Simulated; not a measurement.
An input:

```yaml
crystal:
  lattice:
    - [7.7502835098, 0.0, 0.0]
    - [-3.8751417549, 6.711942406, 0.0]
    - [0.0, 0.0, 4.6224047962]
  atoms:
    - { symbol: K, position: [1.0, 1.0, 0.0] }
    - { symbol: K, position: [0.3333333333, 0.6666666667, 0.5] }
    - { symbol: K, position: [0.6666666667, 0.3333333333, 0.5] }
hamiltonian:
  xc: pbe
  pseudopotentials:
    kind: paw
    paw:
      K: "pseudopotentials/K.paw"
basis:
  ecutwfc: 420
  fft_grid_basis: typed
kpoints:
  mp_grid: { grid: [7, 7, 9], shift: [0, 0, 0] }
magnetization:
  spin_polarized: false
scf:
  occupations: { method: fermi_dirac, width: 0.1 }
output:
  stress: true
```

Output

```
Engine: dft, x86_64-unknown-linux-gnu
Pseudopotentials: kind: paw
Pseudopotential: K, paw, valence charge 9, recommended cutoff 420 eV (normal) 
Functional definition: PBE
  parameter kappa = 0.804
  parameter beta = 0.06672455060314922
  exchange = pbe_x(kappa = kappa, mu = beta*pi^2/3)
  correlation = pbe_c(beta = beta)
Crystal: 3 atoms, lattice volume = 240.455 Å³
Basis set: ecut = 420 eV, 4701 PW (Γ)
Bands: 18, of which v1, the nominal top of the filled ones, is band 14 counted from 1 (13 counted from 0)
Symmetry: 24 space group operations
Space group: P6/mmm (ITA 191), of the structure as read, at distance tolerance 6.2e-5 Å
k-points: 40 of 441
Non-local potential: K, projectors of the file, l = 0: 3, l = 1: 2, l = 2: 2
PAW form: soft (Blöchl's): semilocal exchange-correlation on the pseudo side does not see the compensation charge
PAW one-centre angular grid: K, 110 points (default); XC on 64 Gauss nodes
Initial density: superposition of atomic densities (neutral atoms: chi_scale 0, normalization atom), corrected by the library's trained network
Initial wavefunctions: pseudopotential atomic-orbital guess
Functional: x = pbe(κ = 0.804, μ = 0.2195149727645171), c = pbe(β = 0.06672455060314922)
SCF iter   1: F=—  HF=-4613.351423 eV  |F-HF|=—  |Δ(HF+E_count)|=         —  Δρ=3.31e-4  dr2=2.41e-4  ethr=1.77e-3  ⟨swp⟩=6.4  Hψ=4082  notcnv=0
SCF iter   2: F=—  HF=-4613.351835 eV  |F-HF|=—  |Δ(HF+E_count)|=   4.12e-4  Δρ=1.95e-4  dr2=1.15e-4  ethr=8.93e-7  ⟨swp⟩=2.4  Hψ=1631  notcnv=0
SCF iter   3: F=—  HF=-4613.352128 eV  |F-HF|=—  |Δ(HF+E_count)|=   2.93e-4  Δρ=5.17e-5  dr2=1.94e-5  ethr=4.28e-7  ⟨swp⟩=2.0  Hψ=1188  notcnv=0
SCF iter   4: F=—  HF=-4613.352140 eV  |F-HF|=—  |Δ(HF+E_count)|=   1.25e-5  Δρ=2.41e-5  dr2=3.75e-6  ethr=7.19e-8  ⟨swp⟩=1.9  Hψ=781  notcnv=0
SCF iter   5: F=—  HF=-4613.352141 eV  |F-HF|=—  |Δ(HF+E_count)|=   4.77e-7  Δρ=7.46e-6  dr2=4.24e-7  ethr=1.39e-8  ⟨swp⟩=1.8  Hψ=846  notcnv=0
SCF iter   6: F=-4613.352141 eV  HF=-4613.352141 eV  |F-HF|=2.54e-8  |Δ(HF+E_count)|=   2.09e-7  Δρ=3.20e-6  dr2=7.58e-8  ethr=3.70e-10  ⟨swp⟩=4.1  Hψ=2429  notcnv=0
SCF 1 converged in 6 iterations: F = -4613.352141 eV  dr2 = 7.58e-8
SCF converged after 6 iterations
Free energy (F): -4613.352141 eV
Harris-Foulkes:  -4613.352141 eV  (|F-HF|=2.54e-8)
Internal energy: -4613.273476 eV  (E = F + TS)
E sigma→0 (E₀):  -4613.312808 eV
Entropy (-TS):   -0.078665 eV (-26.222 meV/atom)
Fermi energy:    1.433701 eV
--- Per-component energies (eV) ---
  E_band       = -438.951057
  E_kinetic    = 756.116465
  E_local      = -2324.373503  (includes V_loc(G=0)·N_el)
  E_nonlocal   = 38.672772
  E_hartree    = 832.973512
  E_xc         = -400.963393
  E_vxc        = -488.705941  (∫ρ·V_xc dr)
  E_paw        = -2345.485545  (= ΣΔE_a)
  E_vpaw       = -86.612596  (= ΣTr[D̂ρ^β])
  E_aug_tail   = -0.000010  (compensation charges beyond the density's cutoff)
  E_ewald      = -1170.213775
  E_smearing   = -0.078665  (= −TS)
  E_closure    = -0.000000  (closes the sum)
  Σ components = -4613.352141   (vs F -4613.352141, Δ=0.00e0)
--- Stress (GPa, compression-positive) ---
       -0.229215      -0.000000       0.000000
        0.000000      -0.229215      -0.000000
        0.000000      -0.000000      -0.208863
  P = ⅓ Tr σ = -0.2224 GPa (-2.224 kbar)
```

Time and hardware: the PBE equation of state behind this (3 atoms in its input) took 11 s of wall time on one thread (processor not recorded). The program was a development build.
